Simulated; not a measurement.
Level of theory: DFT PBE, scalar-relativistic, plane waves, PAW. Settings: cutoff 420 eV, Γ-centred meshes spaced at most about 0.3 Å⁻¹, and about 0.25 Å⁻¹ or finer for metals (2π included), Gaussian smearing. No spin polarisation.

Temperature and zero-point effects are left out.

Compare these two cells of MoW, each relaxed at this level.

A.

```
CELL_PARAMETERS angstrom
3.17175 0.00000 0.00000
0.00000 3.17175 0.00000
0.00000 0.00000 3.17175
ATOMIC_POSITIONS crystal
Mo 0.00000 0.00000 0.00000
W 0.50000 0.50000 0.50000
```

B.

```
CELL_PARAMETERS angstrom
0.00000 3.17238 3.17238
3.17238 0.00000 3.17238
3.17238 3.17238 0.00000
ATOMIC_POSITIONS crystal
Mo 0.50000 0.50000 0.50000
Mo 0.75000 0.75000 0.75000
W 0.00000 0.00000 0.00000
W 0.25000 0.25000 0.25000
```

Question: Which would you expect to be lower, and how large is the difference?

Answer: A is lower, by 7 meV/atom. A has the caesium chloride type, space group Pm-3m (No. 221), 16.0 Å³/atom and no gap on its mesh; B has the NaTl (B32) type, space group Fd-3m (No. 227), 16.0 Å³/atom and no gap. Counting all near atoms (those within 1.25 times the shortest distance at each site; a plus sign parts nearer from farther groups), A and B both have Mo 8+6, W 8+6. Both come from invented guesses. Shaken at random and relaxed again, A came back. Checks on A: no imaginary mode at Γ (other wave vectors untested).

For metals, differences of a few meV/atom aren't resolved. Spin–orbit coupling, which can matter for W, is left out. Cells without such a test can be saddle points.
